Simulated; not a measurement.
All numbers below come from an electronic-structure code, DFT PBE, scalar-relativistic, plane waves, PAW. All cells share a 420 eV cutoff and Γ-centred k meshes spaced at most about 0.3 Å⁻¹ (2π included). No spin polarisation.

Formation energies are uncorrected and refer to the elements' standard structures at the same level. The references include crystalline Br.

All energies are static (0 K, no zero-point motion). Larger cells and other orderings weren't all tried, so the list isn't exhaustive. Weakly bound directions are ill-defined at this level, which has no dispersion term. Kohn–Sham gaps at this level usually fall short of measured ones. The reference form of Br is held partly by dispersion forces, which this level lacks.

A search for Si₃Br gave 11 distinct relaxed structures. Coordination counts Si atoms around Br (those within 1.25 times the shortest such distance or 1.15 times the sum of covalent radii). Cells relaxed within their symmetry can be saddle points.

**Question.** What is the best candidate for Si₃Br?

**Answer.** The one with space group R-3m (No. 166), reached from: a cell proposed by chemical analogy. It has a = 3.901 Å, c = 45.501 Å, 25.0 Å³/atom, a gap of 0.90 eV on the mesh. Si on its first site has 1 Br at 2.24 Å and 3 Si at 2.38 Å; Si on its second site is surrounded by 4 Si at 2.37–2.38 Å; Si on its third site is surrounded by 4 Si at 2.37–2.38 Å; around Br lies 1 Si at 2.24 Å. Its energy over the elements is −0.219 eV/atom. Whether it is stable depends on the other phases of the system, which aren't compared here. An observed structure of this formula, if there is one, may be missing.

```
Si Br
1.0
     1.95060    1.12618   15.16694
    -1.95060    1.12618   15.16694
     0.00000   -2.25236   15.16694
Si Br
6 2
Direct
  0.07733 0.07733 0.07733
  0.39401 0.39401 0.39401
  0.34190 0.34190 0.34190
  0.65810 0.65810 0.65810
  0.92267 0.92267 0.92267
  0.60599 0.60599 0.60599
  0.12666 0.12666 0.12666
  0.87334 0.87334 0.87334
```

**Question.** How much higher is the Pmna structure with 24.9 Å³/atom and coordination Br 1 (reached from: a cell proposed by chemical analogy, changed on relaxing)?

**Answer.** 52 meV/atom. Its gap on the mesh is 1.03 eV. It holds Si–Si nets (shortest 2.36 Å).

**Question.** How much higher is the P-3m1 structure with 25.0 Å³/atom and coordination Br 1 (reached from: a cell proposed by chemical analogy)?

**Answer.** 11 meV/atom. Its gap on the mesh is 0.69 eV. It holds Si–Si nets (shortest 2.37 Å).
